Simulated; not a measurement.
Theory: DFT PBE, scalar-relativistic, plane waves, PAW. Settings: cutoff 420 eV, Γ-centred meshes spaced at most about 0.3 Å⁻¹, and about 0.25 Å⁻¹ or finer for metals (2π included), Gaussian smearing. No spin polarisation.

Formation energies are uncorrected and refer to the elements' standard structures at the same level.

All energies are static (0 K, no zero-point motion). Larger cells and other orderings weren't all tried, so the list isn't exhaustive. No dispersion correction is applied, so the spacing and binding between layers, chains or molecules are poorly described. The reference form of S is held partly by dispersion forces, which this level lacks.

A search for Ge4S3 gave 6 distinct relaxed structures. Coordination counts S atoms around Ge (those within 1.25 times the shortest such distance or 1.15 times the sum of covalent radii; the shortest distance is added where it is long for a bond; a slash parts the counts of unlike sites). Cells relaxed within their symmetry can be saddle points.

Q: Which structure of Ge4S3 came out lowest?

A: The one with space group Pmm2 (No. 25), reached from: a cell proposed by chemical analogy. It has a = 3.635 Å, b = 3.987 Å, c = 26.517 Å, 27.4 Å³/atom, no gap on the mesh. Ge on its first site is surrounded by 2 S at 2.34 Å and 2 Ge at 2.44 Å; Ge on its second site is surrounded by 2 S at 2.30 Å and 2 Ge at 2.46 Å; Ge on its third site has 4 Ge at 2.44–2.46 Å; S on its first site has 2 Ge at 2.34 Å; 10 more sites not described. Its energy over the elements is −0.08 eV/atom. Whether it is stable depends on the other phases of the system, which aren't compared here. An observed structure of this formula, if there is one, may be missing.

```cif
data_structure
_symmetry_space_group_name_H-M 'P 1'
_symmetry_Int_Tables_number 1
_cell_length_a 3.6346
_cell_length_b 3.9867
_cell_length_c 26.5172
_cell_angle_alpha 90.000
_cell_angle_beta 90.000
_cell_angle_gamma 90.000
_cell_volume 384.24
loop_
_atom_site_label
_atom_site_type_symbol
_atom_site_fract_x
_atom_site_fract_y
_atom_site_fract_z
_atom_site_occupancy
Ge1 Ge 0.50000 0.50000 0.45555 1
Ge2 Ge 0.00000 0.00000 0.33998 1
Ge3 Ge 0.00000 0.50000 0.39443 1
Ge4 Ge 0.50000 0.50000 0.69858 1
Ge5 Ge 0.00000 0.00000 0.81431 1
Ge6 Ge 0.50000 0.00000 0.75311 1
Ge7 Ge 0.50000 0.50000 0.11370 1
Ge8 Ge 0.50000 0.00000 0.05901 1
S1 S 0.50000 0.00000 0.50176 1
S2 S 0.50000 0.00000 0.28670 1
S3 S 0.00000 0.50000 0.64550 1
S4 S 0.00000 0.50000 0.86063 1
S5 S 0.00000 0.50000 0.16638 1
S6 S 0.00000 0.00000 0.00636 1
```

Q: How much higher is the R-3m structure with 19.9 Å³/atom and coordination Ge 3 from 2.7 Å/6 from 2.7 Å (reached from: H3Pd4 type (R-3m))?

A: 65 meV/atom. It has no gap on its mesh.

Q: How much higher is the P-43m structure with 21.8 Å³/atom and coordination Ge 3 (reached from: Si3As4 type (P-43m))?

A: 84 meV/atom. It has no gap on its mesh.

Some candidate types were left out of the draw beforehand, so a known form may be missing.
